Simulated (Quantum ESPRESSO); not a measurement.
ZrN, 2 atoms in the cell. The structure is hexagonal, space group P-6m2 (No. 187). Conventional cell: a = 3.137 Å, b = 3.137 Å, c = 2.919 Å, α = 90.00°, β = 90.00°, γ = 120.00°. Zr (site symmetry -6m2) has 6 N at 2.33 Å as nearest neighbours. N (site symmetry -6m2) has 6 Zr at 2.33 Å as nearest neighbours. The cell was built by a generator and needn't be a form met in nature.

* Program: Quantum ESPRESSO 7.5
* Task: single point
* Functional: PBE
* Potentials or basis: SG15 PBE 1.2
* Cutoff: 1197 eV
* Density cutoff: 4789 eV
* k mesh: 5 × 5 × 4
* Occupations: fermi-dirac, width 0.05 eV
* Spin: no spin polarisation
* Mixing beta: 0.5
* Most SCF iterations: 120
* SCF threshold: 4e-10 Ry

Potentials or basis: SG15 PBE 1.2.

Command:

```bash
$ OMP_NUM_THREADS=1 mpirun -n 2 pw.x -nk 2 -in pw.in > pw.out
```

Hardware: 2 MPI ranks on Arm Neoverse V2 (shared host).

Q: Estimate the wall time of this run.

A: Wall time 6.7 s on 2 MPI ranks on Arm Neoverse V2, with other jobs on the host, peak memory 0.12 GiB a rank. Counts: scf iterations 10, k pools 2, bands 15, k points 27, g dense 18747.
